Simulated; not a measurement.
InCu3O3: competing structures

All numbers below come from DFT PBE, scalar-relativistic, plane waves, PAW. All cells share a 420 eV cutoff and Γ-centred k meshes spaced at most about 0.3 Å⁻¹ (about 0.25 or finer for metals, 2π included). Cells run with spin keep no moment; the others have no spin polarisation.

The zero of energy is the elements' standard structures at the same level (O₂ as a molecule); no fitted shifts are applied.

These are static total energies at zero pressure. The comparison covers the computed candidates alone. The zero gap of R-3c, P-6m2, P4mm at 13.2 Å³/atom, P4mm at 12.0 Å³/atom may come from the functional, which often closes small gaps. A magnetic state wasn't ruled out in cells without spin, among them P6_3/mcm. No Hubbard U is applied to the 3d shell of Cu.

Invented guesses were relaxed alike, and ends that match in structure were merged. ΔE counts from the first row. Coordination counts O atoms around Cu and In (those within 1.25 times the shortest such distance or 1.15 times the sum of covalent radii, 1.27 where that leaves under three; a plus sign parts nearer from farther groups; a slash parts the counts of unlike sites). The ends were matched against large subsets of the Crystallography Open Database and the Materials Project, so a missing match doesn't prove that a structure is unreported.

```csv
#,reached from,type and space group,atoms,Å³/atom,coordination,ΔE (meV/atom),gap on mesh (eV),in databases
1,a cell proposed by chemical analogy,R-3c (No. 167),14,12.8,"In 6, Cu 2",0,0.00,no match
2,a cell proposed by chemical analogy,P-6m2 (No. 187),7,13.8,"In 6, Cu 2/3",12,0.00,no match
3,random cell,P4mm (No. 99),7,13.2,"In 5, Cu 2+1/4",68,0.00,no match
4,a cell proposed by chemical analogy,P6_3/mcm (No. 193),14,12.8,"In 6, Cu 2",123,0.00,no match
5,random cell,P4mm (No. 99),7,12.0,"In 6, Cu 4",134,0.00,no match
```

The lowest: Space group R-3c (No. 167), trigonal, a = 6.395 Å, c = 15.178 Å. In is surrounded by 6 O at 2.31 Å; Cu is surrounded by 2 O at 1.88 Å; O has 2 Cu at 1.88 Å and 2 In at 2.31 Å. Its energy over the elements is −0.63 eV/atom. It lies below the elements, which doesn't yet make it stable against other compounds or structures. An observed structure of this formula, if there is one, may be missing.

```
In Cu O
1.0
     3.19753    1.84609    5.05925
    -3.19753    1.84609    5.05925
     0.00000   -3.69219    5.05925
In Cu O
2 6 6
Cartesian
  0.0000 0.0000 7.5889
  0.0000 0.0000 0.0000
  1.5988 0.9230 2.5296
  0.0000 1.8461 5.0592
  0.0000 -1.8461 2.5296
  1.5988 -0.9230 5.0592
  -1.5988 -0.9230 5.0592
  -1.5988 0.9230 2.5296
  -1.3207 1.4046 6.3241
  1.3207 -1.4046 8.8537
  1.8768 0.4414 6.3241
  -1.8768 -0.4414 8.8537
  0.5561 1.8461 8.8537
  -0.5561 -1.8461 6.3241
```

The second: Space group P-6m2 (No. 187), hexagonal, a = 3.353 Å, c = 9.937 Å. Around In lie 6 O at 2.30 Å; around Cu on a site of symmetry 3m lie 2 O at 1.83–1.90 Å; around Cu on a site of symmetry -6m2 lie 3 O at 1.94 Å; O on a site of symmetry 3m has 1 Cu at 1.83 Å and 3 In at 2.30 Å; 1 more site not described. Counting O atoms around Cu and In, the first has In 6, Cu 2 and the second has In 6, Cu 2/3. Cells relaxed within their symmetry can be saddle points.

Space group P-6m2 (No. 187). a = 3.353 Å, b = 3.353 Å, c = 9.937 Å, α = 90.00°, β = 90.00°, γ = 120.00°
```tsv
atom	site	symmetry	x	y	z
In	1a	-6m2	0.0000	0.0000	0.0000
Cu	2h	3m.	0.3333	0.6667	0.3086
Cu	1b	-6m2	0.0000	0.0000	0.5000
O	2h	3m.	0.3333	0.6667	0.1245
O	1d	-6m2	0.3333	0.6667	0.5000
```

Some types were kept out of the candidates beforehand, so the set may lack a known form.
